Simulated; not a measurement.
Computed with DFT PBE, scalar-relativistic, plane waves, PAW. All cells share a 420 eV cutoff and Γ-centred k meshes spaced about 0.3 Å⁻¹ or finer (0.25 for metals, 2π included). No spin polarisation.

All energies are static (0 K, no zero-point motion).

Two relaxed structures of Si2Ge:

A.

```yaml
crystal:
  lattice:
    - [3.92812, 0.00000, 0.00000]
    - [-1.96406, 3.40185, 0.00000]
    - [0.00000, 0.00000, 9.61937]
  atoms:
    - { symbol: Si, position: [0.00000, 0.00000, 0.87747] }
    - { symbol: Si, position: [0.00000, 0.00000, 0.12253] }
    - { symbol: Si, position: [0.33333, 0.66667, 0.53947] }
    - { symbol: Si, position: [0.66667, 0.33333, 0.46053] }
    - { symbol: Ge, position: [0.33333, 0.66667, 0.79194] }
    - { symbol: Ge, position: [0.66667, 0.33333, 0.20806] }
```

B.

```yaml
crystal:
  lattice:
    - [-1.96358, 1.96358, 8.33094]
    - [1.96358, -1.96358, 8.33094]
    - [1.96358, 1.96358, -8.33094]
  atoms:
    - { symbol: Si, position: [0.08482, 0.58482, 0.50000] }
    - { symbol: Si, position: [0.41518, 0.91518, 0.50000] }
    - { symbol: Si, position: [0.66518, 0.66518, 0.00000] }
    - { symbol: Si, position: [0.33482, 0.33482, 0.00000] }
    - { symbol: Ge, position: [0.00000, 0.00000, 0.00000] }
    - { symbol: Ge, position: [0.75000, 0.25000, 0.50000] }
```

Question: Which arrangement of the elements on these sites is preferred, and by what margin?

Answer: They are level within the accuracy (1 meV/atom apart, with B the lower in these runs). The two share one framework of sites and differ in which element sits where. A has Si and Ge ordered on diamond sites, space group P-3m1 (No. 164), 21.4 Å³/atom and a gap of 0.59 eV on its mesh; B has Si and Ge ordered on diamond sites, space group I4_1/amd (No. 141), 21.4 Å³/atom and a gap of 0.49 eV. Counting Ge atoms around Si (those within 1.25 times the shortest such distance or 1.15 times the sum of covalent radii; a slash parts the counts of unlike sites), A has Si 1/3 and B has Si 2. Both come from trial cells of a structure search.

Kohn–Sham gaps at this level usually fall short of measured ones. Cells relaxed within their symmetry can be saddle points.

Timing: of two of the runs behind this (PBE cell relaxation; inputs of 6 atoms), the shorter took 15 s of wall time and the longer 65 s, on one thread of Intel Xeon 6975P-C (Granite Rapids). Launch command: `dft run input.yaml --threads 1 --pin off --max-ram 2560MiB --backend cpu --events-out ev --progress --plain --runs-dir out`. The hosts were shared with other jobs. The program was a development build.
